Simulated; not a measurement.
## AlH3 and its competing phases

Method: DFT PBE, scalar-relativistic, plane waves, PAW. Settings: cutoff 420 eV, Γ-centred meshes spaced at most about 0.3 Å⁻¹ (2π included), Gaussian smearing. No spin polarisation.

The zero of energy is the elements' standard structures at the same level (H₂ as a molecule); no fitted shifts are applied.

All energies are static (0 K, no zero-point motion). With hydrogen, zero-point motion can shift formation energies by some tens of meV/atom.

The competitors are the elements and 1 reference phase of this chemical system (from databases or known types: AlH3), relaxed at the same level; other known phases may be missing.

The candidate was reached from: 6-connected net, bridging atoms on its edges, bridges bent.

```
CELL_PARAMETERS angstrom
3.28917 -3.19011 0.00000
3.28917 3.19011 0.00000
-0.18331 0.00000 7.35553
ATOMIC_POSITIONS crystal
Al 0.25314 0.25314 0.59190
Al 0.74686 0.74686 0.40810
Al 0.00000 0.50000 0.00000
Al 0.50000 0.00000 0.00000
H 0.00000 0.50000 0.50000
H 0.00000 0.00000 0.50000
H 0.50000 0.50000 0.50000
H 0.50000 0.00000 0.50000
H 0.08451 0.43675 0.77584
H 0.43675 0.08451 0.77584
H 0.91549 0.56325 0.22416
H 0.56325 0.91549 0.22416
H 0.68953 0.68953 0.92600
H 0.81639 0.18361 0.00000
H 0.18361 0.81639 0.00000
H 0.31047 0.31047 0.07400
```

**Question.** Where does it stand against these competitors?

**Answer.** Not the lowest form: another structure of the same formula lies lower. Its formation energy is 0.094 eV/atom. The lowest competing phase at this composition is this:

```tsv
phase	space group	source	share of atoms	ΔE_f (eV/atom)
AlH3	R-3c (No. 167)	Materials Project	1.0000	-0.003
```

The candidate lies 97 meV/atom above this phase (96 meV/atom from unrounded values). The candidate matches no cell in the subsets of the Crystallography Open Database and the Materials Project at hand. It is metastable at best. Shaken at random and relaxed again it fell by 27 meV/atom, so it probably isn't a firm minimum.
